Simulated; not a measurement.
# SiTe2: what a guessed cell relaxes into, part 2 of 3

Where does this trial cell of SiTe2 go when cell and atoms are let free?

DFT PBE, scalar-relativistic, plane waves, PAW. Earlier steps stand in the parts before.

### 4 Full relaxation

The end of the coarse run is made exact in the group found at a tolerance of 0.06 Å and reduced to its primitive cell.

Contents of input.yaml:

```yaml
crystal:
  lattice:
    - [-1.9411333894, 1.9411333894, 5.4678644088]
    - [1.9411333894, -1.9411333894, 5.4678644088]
    - [1.9411333894, 1.9411333894, -5.4678644088]
  atoms:
    - { symbol: Si, position: [0.0, 0.0, 0.0] }
    - { symbol: Te, position: [0.6308536537, 0.6308536537, 0.0] }
    - { symbol: Te, position: [0.3691463463, 0.3691463463, 0.0] }
basis:
  ecutwfc: 420
kpoints:
  mp_grid: { grid: [16, 16, 16] }
hamiltonian:
  xc: pbe
scf:
  occupations: { method: gaussian, width: 0.1 }
output:
  forces: true
  stress: true
  eigenvalues: true
  write_density: true
  write_potential: true
  elf: true
  volumetric_format: npy
relax:
  adjacent_minimum: "off"
  f_tol: 0.01
  max_steps: 80
  cell: { stress_tol: 0.05 }
```

Launch:

```console
dft run input.yaml --threads 1 --pin off --max-ram 2048MiB --backend cpu --events-out ev --progress --plain --runs-dir out
```

The program printed:

```text
Warning: RAYON_NUM_THREADS=1 ignored (pool sized by the plan → 1); use --threads N
Engine: dft, x86_64-unknown-linux-gnu
Pseudopotentials: kind: paw
Pseudopotential: Si, paw, valence charge 4, recommended cutoff 420 eV (normal), Si.paw
Pseudopotential: Te, paw, valence charge 16, recommended cutoff 420 eV (normal), Te.paw
Functional definition: PBE
  parameter kappa = 0.804
  parameter beta = 0.06672455060314922
  exchange = pbe_x(kappa = kappa, mu = beta*pi^2/3)
  correlation = pbe_c(beta = beta)
Crystal: 3 atoms, lattice volume = 82.412 Å³
Basis set: ecut = 420 eV, 1631 PW (Γ), exchange–correlation on 90×90×90 points (8 copies of the dense FFT grid, shifted against one another)
Bands: 22, of which v1, the nominal top of the filled ones, is band 18 counted from 1 (17 counted from 0)
Symmetry: 16 space group operations
Space group: I4/mmm (ITA 139), of the structure as read, at distance tolerance 4.4e-5 Å
k-points: 349 of 4096
Non-local potential: Si, projectors of the file, l = 0: 2, l = 1: 2, l = 2: 2
Non-local potential: Te, projectors of the file, l = 0: 2, l = 1: 2, l = 2: 2, l = 3: 2
PAW form: soft (Blöchl's): semilocal exchange-correlation on the pseudo side does not see the compensation charge
PAW one-centre angular grid: Si, 110 points (default); XC on 64 Gauss nodes
PAW one-centre angular grid: Te, 590 points (default); XC on 64 Gauss nodes
Initial density: superposition of atomic densities (neutral atoms: chi_scale 0, normalization atom), corrected by the library's trained network
Initial wavefunctions: pseudopotential atomic-orbital guess
Functional: x = pbe(κ = 0.804, μ = 0.2195149727645171), c = pbe(β = 0.06672455060314922)
SCF iter   1: F=—  HF=-14594.335891 eV  |F-HF|=—  |Δ(HF+E_count)|=         —  Δρ=2.61e-3  dr2=6.05e-3  ethr=1.77e-3  ⟨swp⟩=6.4  Hψ=37697  notcnv=0
preconditioner: auto → Kerker (q_TF=auto, 2.377 Å⁻¹)  [metal: Δε(μ)=0.003 eV  Ē_g=7.475 eV  σ=0.100 eV  W_gap=0.02  n_scr=24 (ndim 8)  ℏωp=16.4 eV  f_vac=0.000  D(μ)=1.60/eV (n_scr^D=10)]
SCF iter   2: F=—  HF=-14594.334269 eV  |F-HF|=—  |Δ(HF+E_count)|=   1.62e-3  Δρ=1.63e-3  dr2=2.29e-3  ethr=1.68e-5  ⟨swp⟩=2.0  Hψ=12455  notcnv=0
SCF iter   3: F=—  HF=-14594.334419 eV  |F-HF|=—  |Δ(HF+E_count)|=   1.50e-4  Δρ=3.21e-4  dr2=1.81e-4  ethr=6.35e-6  ⟨swp⟩=2.0  Hψ=9726  notcnv=0
SCF iter   4: F=—  HF=-14594.334381 eV  |F-HF|=—  |Δ(HF+E_count)|=   3.74e-5  Δρ=1.46e-4  dr2=4.91e-5  ethr=5.03e-7  ⟨swp⟩=2.2  Hψ=14067  notcnv=0
SCF iter   5: F=—  HF=-14594.334381 eV  |F-HF|=—  |Δ(HF+E_count)|=   7.00e-7  Δρ=4.06e-5  dr2=3.89e-6  ethr=1.36e-7  ⟨swp⟩=2.0  Hψ=9334  notcnv=0
SCF iter   6: F=—  HF=-14594.334381 eV  |F-HF|=—  |Δ(HF+E_count)|=   2.08e-7  Δρ=1.16e-5  dr2=2.13e-7  ethr=1.08e-8  ⟨swp⟩=2.0  Hψ=9765  notcnv=0
SCF iter   7: F=-14594.334381 eV  HF=-14594.334381 eV  |F-HF|=5.02e-10  |Δ(HF+E_count)|=   4.94e-8  Δρ=2.98e-6  dr2=1.11e-8  ethr=2.78e-10  ⟨swp⟩=10.2  Hψ=55253  notcnv=0
SCF 1 converged in 7 iterations: F = -14594.334381 eV  dr2 = 1.11e-8
relax step   1: F+E_penalty+E_count = -14594.33438086 eV  Δ(F+E_penalty+E_count) = +0.000e0 eV  max|allowed force component| = 1.052e-1 eV/Å  Δτ_max = 0.0000 Å  P = -0.070 GPa  Ω = 82.412 Å³  (7 SCF iters, dr2 threshold 1.00e-7 eV, accepted)
Crystal: 3 atoms, lattice volume = 80.910 Å³
Basis set: ecut = 420 eV, 1583 PW (Γ), exchange–correlation on 90×90×90 points (8 copies of the dense FFT grid, shifted against one another)
Initial density: handed on by an earlier stage of this run
Initial wavefunctions: those handed on with the density
iter 1 solved again at ethr=2.25e-6 eV; its pass at ethr=3.10e-3 eV (dr2=8.09e-4 eV) is discarded
SCF iter   1: F=—  HF=-14594.338432 eV  |F-HF|=—  |Δ(HF+E_count)|=         —  Δρ=1.16e-3  dr2=8.88e-4  ethr=2.25e-6  ⟨swp⟩=1.9  Hψ=46724  notcnv=0
preconditioner: auto → Kerker (q_TF=auto, 2.384 Å⁻¹)  [metal: Δε(μ)=0.003 eV  Ē_g=7.487 eV  σ=0.100 eV  W_gap=0.01  n_scr=24 (ndim 8)  ℏωp=16.5 eV  f_vac=0.000  D(μ)=1.96/eV (n_scr^D=10)]
SCF iter   2: F=—  HF=-14594.338304 eV  |F-HF|=—  |Δ(HF+E_count)|=   1.28e-4  Δρ=6.53e-4  dr2=2.91e-4  ethr=2.25e-6  ⟨swp⟩=1.0  Hψ=7684  notcnv=0
SCF iter   3: F=—  HF=-14594.338247 eV  |F-HF|=—  |Δ(HF+E_count)|=   5.65e-5  Δρ=8.84e-5  dr2=1.16e-5  ethr=8.07e-7  ⟨swp⟩=2.0  Hψ=10305  notcnv=0
SCF iter   4: F=—  HF=-14594.338247 eV  |F-HF|=—  |Δ(HF+E_count)|=   6.27e-7  Δρ=3.32e-5  dr2=1.57e-6  ethr=3.21e-8  ⟨swp⟩=3.0  Hψ=14016  notcnv=0
SCF iter   5: F=-14594.338247 eV  HF=-14594.338247 eV  |F-HF|=2.35e-8  |Δ(HF+E_count)|=   1.25e-7  Δρ=7.05e-6  dr2=8.94e-8  ethr=8.33e-10  ⟨swp⟩=11.5  Hψ=60156  notcnv=0
SCF 2 converged in 5 iterations: F = -14594.338247 eV  dr2 = 8.94e-8
relax step   2: F+E_penalty+E_count = -14594.33824696 eV  Δ(F+E_penalty+E_count) = -3.866e-3 eV  max|allowed force component| = 7.122e-4 eV/Å  Δτ_max = 0.0349 Å  P = -0.133 GPa  Ω = 80.910 Å³  energy of the carried Pulay correction = +2.175e-4 eV  (5 SCF iters, dr2 threshold 3.00e-7 eV, accepted)
Crystal: 3 atoms, lattice volume = 80.311 Å³
Basis set: ecut = 420 eV, 1567 PW (Γ), exchange–correlation on 90×90×90 points (8 copies of the dense FFT grid, shifted against one another)
iter 1 solved again at ethr=1.00e-6 eV; its pass at ethr=3.10e-3 eV (dr2=3.60e-4 eV) is discarded
SCF iter   1: F=—  HF=-14594.339010 eV  |F-HF|=—  |Δ(HF+E_count)|=         —  Δρ=4.87e-4  dr2=3.69e-4  ethr=1.00e-6  ⟨swp⟩=2.0  Hψ=42440  notcnv=0
preconditioner: auto → Kerker (q_TF=auto, 2.387 Å⁻¹)  [metal: Δε(μ)=0.007 eV  Ē_g=7.511 eV  σ=0.100 eV  W_gap=0.04  n_scr=24 (ndim 8)  ℏωp=16.6 eV  f_vac=0.000  D(μ)=2.11/eV (n_scr^D=10)]
SCF iter   2: F=—  HF=-14594.338946 eV  |F-HF|=—  |Δ(HF+E_count)|=   6.44e-5  Δρ=2.69e-4  dr2=1.04e-4  ethr=1.00e-6  ⟨swp⟩=1.1  Hψ=7709  notcnv=0
SCF iter   3: F=—  HF=-14594.338924 eV  |F-HF|=—  |Δ(HF+E_count)|=   2.14e-5  Δρ=3.97e-5  dr2=1.32e-6  ethr=2.88e-7  ⟨swp⟩=2.0  Hψ=8964  notcnv=0
SCF iter   4: F=—  HF=-14594.338925 eV  |F-HF|=—  |Δ(HF+E_count)|=   3.80e-7  Δρ=1.19e-5  dr2=1.37e-7  ethr=3.15e-10  ⟨swp⟩=11.9  Hψ=64266  notcnv=0
SCF iter   5: F=-14594.338925 eV  HF=-14594.338925 eV  |F-HF|=4.78e-9  |Δ(HF+E_count)|=   3.53e-8  Δρ=3.13e-6  dr2=9.16e-9  ethr=3.15e-10  ⟨swp⟩=8.5  Hψ=46492  notcnv=0
SCF 3 converged in 5 iterations: F = -14594.338925 eV  dr2 = 9.16e-9
relax step   3: F+E_penalty+E_count = -14594.33892480 eV  Δ(F+E_penalty+E_count) = -6.778e-4 eV  max|allowed force component| = 3.446e-2 eV/Å  Δτ_max = 0.0040 Å  P = +0.054 GPa  Ω = 80.311 Å³  energy of the carried Pulay correction = +3.055e-4 eV  (5 SCF iters, dr2 threshold 1.14e-7 eV, accepted)
[... 11 lines left out ...]
relax step   4: F+E_penalty+E_count = -14594.37111460 eV  Δ(F+E_penalty+E_count) = -3.219e-2 eV  max|allowed force component| = 3.841e-1 eV/Å  Δτ_max = 0.0401 Å  P = +0.766 GPa  Ω = 76.046 Å³  energy of the carried Pulay correction = +9.506e-4 eV  (6 SCF iters, dr2 threshold 2.32e-7 eV, accepted)
[... 11 lines left out ...]
relax step   5: F+E_penalty+E_count = -14594.37441053 eV  Δ(F+E_penalty+E_count) = -3.296e-3 eV  max|allowed force component| = 3.163e-1 eV/Å  Δτ_max = 0.1242 Å  P = +2.595 GPa  Ω = 70.811 Å³  energy of the carried Pulay correction = +1.792e-3 eV  (6 SCF iters, dr2 threshold 3.00e-7 eV, accepted)
[... 11 lines left out ...]
relax step   6: F+E_penalty+E_count = -14594.35284293 eV  Δ(F+E_penalty+E_count) = +2.157e-2 eV  max|allowed force component| = 2.272e-1 eV/Å  Δτ_max = 0.0593 Å  P = -3.577 GPa  Ω = 80.797 Å³  energy of the carried Pulay correction = +2.341e-4 eV  (6 SCF iters, dr2 threshold 3.00e-7 eV, rejected (line search))
[... 15 lines left out ...]
relax step   7: F+E_penalty+E_count = -14594.42727456 eV  Δ(F+E_penalty+E_count) = -5.286e-2 eV  max|allowed force component| = 3.136e-2 eV/Å  Δτ_max = 0.0701 Å  P = -0.063 GPa  Ω = 74.956 Å³  energy of the carried Pulay correction = +1.121e-3 eV  (9 SCF iters, accepted)
[... 8 lines left out ...]
relax step   8: F+E_penalty+E_count = -14594.42830351 eV  Δ(F+E_penalty+E_count) = -1.029e-3 eV  max|allowed force component| = 7.885e-3 eV/Å  Δτ_max = 0.0103 Å  P = +0.065 GPa  Ω = 74.639 Å³  energy of the carried Pulay correction = +1.171e-3 eV  (4 SCF iters, dr2 threshold 2.08e-7 eV, accepted)
[... 8 lines left out ...]
relax step   9: F+E_penalty+E_count = -14594.42831106 eV  Δ(F+E_penalty+E_count) = -7.545e-6 eV  max|allowed force component| = 2.262e-3 eV/Å  Δτ_max = 0.0008 Å  P = -0.019 GPa  Ω = 74.737 Å³  energy of the carried Pulay correction = +1.156e-3 eV  (4 SCF iters, dr2 threshold 2.27e-8 eV, accepted)
Initial wavefunctions: pseudopotential atomic-orbital guess (no wavefunctions were taken with the density)
iter 1 solved again at ethr=2.87e-7 eV; its pass at ethr=3.10e-3 eV (dr2=1.03e-4 eV) is discarded
SCF iter   1: F=—  HF=-14594.427370 eV  |F-HF|=—  |Δ(HF+E_count)|=         —  Δρ=1.44e-4  dr2=8.77e-7  ethr=2.87e-7  ⟨swp⟩=3.0  Hψ=56606  notcnv=0
preconditioner: auto → Kerker (q_TF=auto, 2.416 Å⁻¹)  [metal: Δε(μ)=0.003 eV  Ē_g=7.653 eV  σ=0.100 eV  W_gap=0.01  n_scr=20 (ndim 8)  ℏωp=17.2 eV  f_vac=0.000  D(μ)=1.76/eV (n_scr^D=10)]
SCF iter   2: F=—  HF=-14594.427417 eV  |F-HF|=—  |Δ(HF+E_count)|=   4.76e-5  Δρ=7.38e-5  dr2=2.53e-7  ethr=2.44e-9  ⟨swp⟩=2.0  Hψ=13311  notcnv=0
SCF iter   3: F=—  HF=-14594.427437 eV  |F-HF|=—  |Δ(HF+E_count)|=   1.99e-5  Δρ=1.10e-5  dr2=1.53e-8  ethr=7.04e-10  ⟨swp⟩=2.0  Hψ=11948  notcnv=0
SCF iter   4: F=—  HF=-14594.427438 eV  |F-HF|=—  |Δ(HF+E_count)|=   3.37e-7  Δρ=1.06e-6  dr2=1.16e-9  ethr=4.26e-11  ⟨swp⟩=2.0  Hψ=10411  notcnv=0
SCF iter   5: F=—  HF=-14594.427438 eV  |F-HF|=—  |Δ(HF+E_count)|=  8.88e-10  Δρ=1.94e-7  dr2=5.52e-11  ethr=3.23e-12  ⟨swp⟩=2.0  Hψ=9539  notcnv=0
SCF iter   6: F=-14594.427438 eV  HF=-14594.427438 eV  |F-HF|=1.82e-12  |Δ(HF+E_count)|=  5.46e-12  Δρ=6.01e-8  dr2=5.11e-12  ethr=1.00e-12  ⟨swp⟩=6.6  Hψ=36296  notcnv=0
SCF 10 converged in 6 iterations: F = -14594.427438 eV  dr2 = 5.11e-12
relax step  10: F+E_penalty+E_count = -14594.42743764 eV  Δ(F+E_penalty+E_count) = +8.734e-4 eV  max|allowed force component| = 2.286e-3 eV/Å  Δτ_max = 0.0000 Å  P = -0.025 GPa  Ω = 74.737 Å³  stress off target by 2.53e-2 GPa  SCF on the basis re-selected at this cell (its energy is not comparable with the rows above)  (6 SCF iters)
basis re-selected at this cell: Δ(F+E_penalty+E_count) = +8.734e-4 eV, ΔP = -0.006 GPa vs the last step (what re-selecting the basis moved, of the pressure what is left beyond the Pulay correction that the steps carried, after the strain that the cell walked since its last selection, with what the two solves' SCF thresholds leave and, on support functions, any second-order correction that the steps lacked; it is no measure of the basis error at this ecutwfc). This SCF's stress stands 2.53e-2 GPa from its target on what of the cell is left free (relax.cell.stress_tol is 5.00e-2 GPa) and its largest allowed force component is 2.29e-3 eV/Å (relax.f_tol is 1.00e-2 eV/Å): within both
SCF converged after 6 iterations
Free energy (F): -14594.427438 eV
Harris-Foulkes:  -14594.427438 eV  (|F-HF|=1.82e-12)
Internal energy: -14594.418659 eV  (E = F + TS)
E sigma→0 (E₀):  -14594.423048 eV
Entropy (-TS):   -0.008778 eV (-2.926 meV/atom)
Fermi energy:    10.562484 eV
--- Per-component energies (eV) ---
  E_band       = -452.252699
  E_kinetic    = 397.894592
  E_local      = -2342.673668  (includes V_loc(G=0)·N_el)
  E_nonlocal   = -595.167777
  E_hartree    = 1551.093694
  E_xc         = -303.237975
  E_vxc        = -254.208284  (∫ρ·V_xc dr)
  E_paw        = -9835.652227  (= ΣΔE_a)
  E_vpaw       = -760.284563  (= ΣTr[D̂ρ^β])
  E_aug_tail   = -0.000385  (compensation charges beyond the density's cutoff)
  E_ewald      = -3466.674914
  E_smearing   = -0.008778  (= −TS)
  E_closure    = 0.000000  (closes the sum)
  Σ components = -14594.427438   (vs F -14594.427438, Δ=0.00e0)
--- Forces (eV/Å), atoms counted from 1 ---
  atom   1  Si     0.00000000     0.00000000    -0.00000000
  atom   2  Te     0.00000000     0.00000000    -0.00228623
  atom   3  Te     0.00000000     0.00000000     0.00228623
  max |Σ_I F_I| component: 8.67e-19 eV/Å
--- Stress (GPa, compression-positive) ---
       -0.025245       0.000000       0.000000
        0.000000      -0.025245       0.000000
        0.000000      -0.000000      -0.025276
  P = ⅓ Tr σ = -0.0253 GPa (-0.253 kbar)
--- Band table (eV; the first three rows and the last of 349) ---
  k-point 0: bands = ["-26.6886", "-26.6689", "-26.6689", "-26.6686", "-26.6632", "-26.6632", "-26.6623", "-26.6581", "-26.6489", "-26.6417", "-3.2540", "-0.2413", "2.9867", "8.3127", "9.0309", "9.0309", "9.6761", "9.6761", "9.7464", "13.9574", "14.8836", "15.3815"]
  k-point 1: bands = ["-26.6885", "-26.6691", "-26.6689", "-26.6678", "-26.6640", "-26.6633", "-26.6615", "-26.6574", "-26.6489", "-26.6420", "-3.1784", "-0.1996", "3.0523", "7.4514", "8.6807", "8.7516", "9.4153", "10.0267", "10.8326", "14.3826", "14.7590", "14.9862"]
  k-point 2: bands = ["-26.6881", "-26.6697", "-26.6683", "-26.6663", "-26.6663", "-26.6635", "-26.6590", "-26.6554", "-26.6489", "-26.6428", "-2.9542", "-0.0819", "3.2341", "6.4990", "7.8219", "8.1192", "8.8050", "11.3253", "11.8791", "13.6845", "14.4800", "15.1612"]
  k-point 348: bands = ["-26.6943", "-26.6759", "-26.6759", "-26.6630", "-26.6628", "-26.6574", "-26.6561", "-26.6561", "-26.6483", "-26.6424", "-2.3273", "-2.0918", "4.9138", "8.0553", "8.2465", "8.2465", "10.4724", "11.4302", "11.4302", "12.5866", "13.4209", "13.9731"]
--- Relaxed structure (9 steps of the walk, 8 accepted, 1 SCFs on fresh bases) ---
  F+E_penalty+E_count = -14594.42743764 eV   max|allowed force component| = 2.286e-3 eV/Å   (the final SCF, on the basis selected at the relaxed cell)
  cell:  # Å, volume = 74.7372 Å³
    - [-1.8205444097359276, 1.8205444097359276, 5.637340416006543]
    - [1.8205444097359276, -1.8205444097359276, 5.637340416006543]
    - [1.8205444097359276, 1.8205444097359276, -5.637340416006543]
  atoms:
    - { symbol: Si, position: [3.3047703558650322e-21, 3.3047703558645918e-21, -4.480257489059919e-34] }
    - { symbol: Te, position: [0.644039986589382, 0.644039986589382, 1.592039002904887e-34] }
    - { symbol: Te, position: [0.35596001341061806, 0.35596001341061806, 2.555915591710683e-34] }
```

It took 4.1 min on 1 thread of Intel Xeon 6975P-C (Granite Rapids), shared host; peak memory 0.85 GiB.

Relaxation path:

| step | energy from step 1 (eV/cell) | largest force component (eV/Å) | pressure (GPa) | volume (Å³) |
| --- | --- | --- | --- | --- |
| 1 | 0.0000 | 0.1052 | -0.07 | 82.41 |
| 2 | -0.0039 | 0.0007 | -0.13 | 80.91 |
| 3 | -0.0045 | 0.0345 | 0.05 | 80.31 |
| 4 | -0.0367 | 0.3841 | 0.77 | 76.05 |
| 5 | -0.0400 | 0.3163 | 2.60 | 70.81 |
| 6 | -0.0185 | 0.2272 | -3.58 | 80.80 |
| 7 | -0.0929 | 0.0314 | -0.06 | 74.96 |
| 8 | -0.0939 | 0.0079 | 0.07 | 74.64 |
| 9 | -0.0939 | 0.0023 | -0.02 | 74.74 |
| 10 | -0.0931 | 0.0023 | -0.03 | 74.74 |

Step 1 is the start. Step 10 repeats the geometry before it on a plane-wave basis chosen anew for that cell, so its energy need not be comparable with the rows above. Step 6 was tried and not accepted.

Lengths and angles in the start's conventional setting:

|  | before | after | change |
| --- | --- | --- | --- |
| a (Å) | 3.882 | 3.641 | -6.2 % |
| b (Å) | 3.882 | 3.641 | -6.2 % |
| c (Å) | 10.936 | 11.275 | +3.1 % |
| volume (Å³/atom) | 27.47 | 24.91 | -9.3 % |
| shortest distance (Å) | 2.862 | 3.044 | +6.4 % |
| space group (0.01 Å) | I4/mmm | I4/mmm | same |

Forces and stress were held to the start's 16 operations: a distortion of lower symmetry was not tested.

The maps below are laid out on this run's own conventional cell (a, b, c = 3.641, 3.641, 11.275 Å).

Density in a lattice plane of the grid's cell (edges 3.64 and 11.27 Å, at 0.000 of the third edge), which holds Si and Te.

Ten even steps from '0' (0.03 e/Å³) to '9' (16.63 e/Å³):
```
00000000
00000000
00000000
00000000
00000000
20000000
94000004
41000001
00000000
00000000
00000000
41000001
94000004
20000000
00000000
00000000
00000000
00000000
00000000
00000000
```
Columns run along the first of these edges and rows up along the second, over one cell in 8 and 20 even steps from the bottom left corner. Atoms in the plane (fractional): Si at (0.00, 0.00), Te at (0.00, 0.64), Te at (0.00, 0.36).

ELF in the same plane.

Ten even steps from ' ' (0.07) to '@' (0.85):
```
##%%##::  ::##%%
**++--......--++
                
..              
****==      ==**
::==**--  --**==
::  ++++  ++++  
  --++==..==++--
==++==..  ..==++
::::..      ..::
==++==..  ..==++
  --++==..==++--
::  ++++  ++++  
::==**--  --**==
****==      ==**
..              
                
**++--......--++
##%%##::  ::##%%
@@**##::  ::##**
```
Columns run along the first of these edges and rows up along the second, over one cell in 8 and 20 even steps from the bottom left corner. Atoms in the plane (fractional): Si at (0.00, 0.00), Te at (0.00, 0.64), Te at (0.00, 0.36).

Both are smooth fields of the valence electrons: close to the nuclei they are not physical.

The highest ELF values outside the cores: 0.80 in the shell around Si, 0.8 Å from Si; 0.61 beside Te, off the lines to its neighbours, 1.2 Å from Te; 0.60 on the Te–Si line, 1.2 Å from Te.

(Part 2 of 3 ends here.)
